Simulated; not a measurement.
Method: DFT PBE, scalar-relativistic, plane waves, PAW. All cells share a 420 eV cutoff and Γ-centred k meshes spaced at most about 0.3 Å⁻¹ (about 0.25 or finer for metals, 2π included). No spin polarisation.

These are static total energies at zero pressure.

**Question.** Order these relaxed structures of BeS₂ by energy, lowest first, with the energy over the lowest of them.
A.

Space group I4/mmm (No. 139). a = 3.113 Å, b = 3.113 Å, c = 10.188 Å, α = 90.00°, β = 90.00°, γ = 90.00°
| atom | site | symmetry | x | y | z |
| --- | --- | --- | --- | --- | --- |
| Be | 2a | 4/mmm | 0.0000 | 0.0000 | 0.0000 |
| S | 4e | 4mm | 0.0000 | 0.0000 | 0.3923 |

B.

Space group P-42_1m (No. 113). a = 4.676 Å, b = 4.676 Å, c = 5.891 Å, α = 90.00°, β = 90.00°, γ = 90.00°
| atom | site | symmetry | x | y | z |
| --- | --- | --- | --- | --- | --- |
| Be | 2a | -4.. | 0.0000 | 0.0000 | 0.0000 |
| S | 4e | ..m | 0.8401 | 0.3401 | 0.1959 |

**Answer.** B (0 meV/atom), A (911 meV/atom). Counting S atoms around Be (those within 1.25 times the shortest such distance or 1.15 times the sum of covalent radii; the shortest distance is added where it is long for a bond): B has Be 4; A has Be 8 from 2.5 Å. B and A both hold S–S pairs. Both come from invented guesses.

No dispersion correction is applied, so the spacing and binding between layers, chains or molecules are poorly described (P-42_1m, I4/mmm), and this can change margins and order among such cells. Cells relaxed within their symmetry can be saddle points. Some structure types and database cells were kept out of the candidates from the start, so a known form may be missing.
